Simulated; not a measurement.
Method: DFT PBE, scalar-relativistic, plane waves, PAW. All cells share a 420 eV cutoff and Γ-centred k meshes spaced at most about 0.3 Å⁻¹ (about 0.25 or finer for metals, 2π included). No spin polarisation.

These are static total energies at zero pressure.

Two relaxed structures of MgZr2N4:

A.

```xyz
14
Lattice="-3.2649 3.2649 3.5683 3.2649 -3.2649 3.5683 3.2649 3.2649 -3.5683" Properties=species:S:1:pos:R:3 pbc="T T T"
Mg    0.0000    0.0000    0.0000
Mg    0.0000    3.2649    1.7841
Zr    0.8240    1.6325    4.4604
Zr    1.6325    4.0890   -0.8921
Zr    2.4409    1.6325    0.8921
Zr    1.6325   -0.8240    2.6762
N     4.4582    0.5590    0.4655
N     0.5590    2.0717   -0.4655
N     2.0717    3.8239    1.3186
N     2.7059    2.0717   -1.3186
N     1.1933   -0.5590    4.8869
N     2.7059    1.1933    3.1028
N     0.5590    1.1933    2.2497
N    -1.1933    2.7059    4.0338
```

B.

```xyz
7
Lattice="5.3831 0.0000 0.0000 0.0000 3.2885 0.0000 -1.9469 0.0000 5.3164" Properties=species:S:1:pos:R:3 pbc="T T T"
Mg    1.7181    0.0000    2.6582
Zr    0.0000    0.0000    0.0000
Zr   -0.9735    1.6443    2.6582
N     2.6903    1.6443    3.9872
N     3.6879    0.0000    1.4585
N     0.7458    1.6443    1.3292
N    -0.2518    0.0000    3.8579
```

Problem. Which is lower in energy, and by how much?

Solution. A is lower, by 100 meV/atom. A has space group I-42d (No. 122), 10.9 Å³/atom and no gap on its mesh; B has space group P2/m (No. 10), 13.4 Å³/atom and no gap. Counting N atoms around Mg and Zr (those within 1.25 times the shortest such distance or 1.15 times the sum of covalent radii; a plus sign parts nearer from farther groups), A has Mg 4+4, Zr 8 and B has Mg 6, Zr 6. The denser one is the lower, and pressure would at first widen the difference. In A, Mg is surrounded by 4 N at 2.20 Å, 4 N at 2.61 Å and 8 Zr at 3.07–3.24 Å; Zr is surrounded by 8 N at 2.26–2.36 Å, 4 Mg at 3.07–3.24 Å and 4 Zr at 3.14 Å; N is surrounded by 1 Mg at 2.20 Å, 4 Zr at 2.26–2.36 Å and 1 N at 2.31 Å. In B, around Mg lie 6 N at 2.31–2.33 Å and 6 Zr at 3.15–3.17 Å; Zr on its first site has 6 N at 2.24 Å and 2 Mg at 3.17 Å; N on its first site has 3 Zr at 2.17–2.24 Å and 2 Mg at 2.33 Å; 2 more sites not described. Both come from invented guesses. The lowest form computed isn't among them: it has space group Cmmm (No. 65), 13.4 Å³/atom and lies 6 meV/atom below the best shown.

Cells relaxed within their symmetry can be saddle points. Some types were kept out of the candidates beforehand, so the set may lack a known form.
